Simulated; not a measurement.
# GaOs₃, all-electron reference calculation

System: generated GaOs₃ built from the ReO3 structure and then distorted.

Level of theory: PBE (plane waves with cell-specific all-electron datasets, no frozen core, scalar-relativistic, Dirac core shells, point nuclei). Sampling: 2×2×2 (shift 0.5, 0.5, 0.5 mesh steps) mesh with 0.15 eV Fermi–Dirac smearing (a coarse mesh, not converged over the zone). For a metal, stress, forces and moments on so few k-points can be far from the converged ones. The run is spin-unpolarised. The cell's electron count is odd, so a run with spin could end lower. Labels count atoms in the order given.

Extended XYZ with forces in eV/Å (pressure in GPa):

```xyz
4
Lattice="4.3311 0.1095 0.1196 0.1095 4.4997 0.0090 0.1196 0.0090 4.4435" Properties=species:S:1:pos:R:3:forces:R:3 pbc="T T T" pressure=17.85
Ga    2.5825    2.5172    4.0173   -6.5717    6.2773   -5.4635
Os    4.6243    2.3848    4.0345    7.0001   -1.6716    0.1612
Os    2.4281    4.8911    4.1027   -1.5717   -3.1590    0.7973
Os    2.6827    2.3355    6.1168    1.1433   -1.4468    4.5050
```

Stress (GPa; xx, yy, zz, yz, xz, xy; compression positive): 28.00, 11.03, 14.52, -1.88, 2.39, 2.16.

All-electron DFT: GaOs3

System: GaOs3 placed on the sites of the ReO3 structure (a generated, not necessarily known, phase), then sheared and rattled, one atom being moved towards a neighbour.

Method as above, mesh 2×2×2 with shift 0.5, 0.5, 0.5. No spin polarisation. The cell's electron count is odd, so a run with spin could end lower.

Extended XYZ with forces in eV/Å (pressure in GPa):

```xyz
4
Lattice="4.4947 0.0902 0.1038 0.0902 4.5351 0.1731 0.1038 0.1731 4.5233" Properties=species:S:1:pos:R:3:forces:R:3 pbc="T T T" pressure=12.64
Ga    3.5106    4.4939    1.2293    4.6528   -6.4281   10.0256
Os    5.8451    4.5620    1.2707   -2.7647    0.5849   -0.8973
Os    3.5889    6.5866    1.2540    0.6577    5.7559   -0.4962
Os    3.3550    4.6094    3.7425   -2.5458    0.0873   -8.6321
```

Stress tensor (GPa, compression positive):
```
 9.90  2.61  6.46
 2.61 10.49  2.71
 6.46  2.71 17.54
```

GaOs2: forces and stress of a distorted cell

System: generated GaOs2 in the fluorite structure, strained and with atoms displaced, expanded.

Method: DFT, PBE, all-electron full-potential LAPW, scalar-relativistic, point nucleus. Brillouin zone: 2×2×2 (half-step shift), Fermi–Dirac smearing of 0.15 eV; a denser mesh would shift the values. In metals such a mesh can move stress, forces and moments by their own size. On this fcc-type cell the shift lowers the mesh's symmetry. The run is spin-unpolarised. The cell's electron count is odd, so a run with spin could end lower. Atoms are numbered as listed.

```
Ga Os
1.0
    -3.18857   -0.22586    3.10458
     0.16492    3.04370    3.04364
    -3.08984    3.00592   -0.12714
Ga Os
1 2
Direct
  0.99507 0.50441 0.31299
  0.22129 0.76939 0.60396
  0.74647 0.18452 0.12138
```

```tsv
atom	Fx (eV/Å)	Fy (eV/Å)	Fz (eV/Å)
Ga1	-0.959	-0.043	-0.736
Os2	1.386	1.056	1.705
Os3	-0.427	-1.013	-0.970
```

Stress (GPa; xx, yy, zz, yz, xz, xy; compression positive): -26.51, -26.61, -25.53, 2.59, 3.27, 0.60.

```
All-electron free energy E − TS (its zero hangs on the relativistic scheme and nucleus) : -991915.469 eV
Pressure                                                                                : -26.22 GPa
Largest force                                                                           : 2.438 eV/Å
```
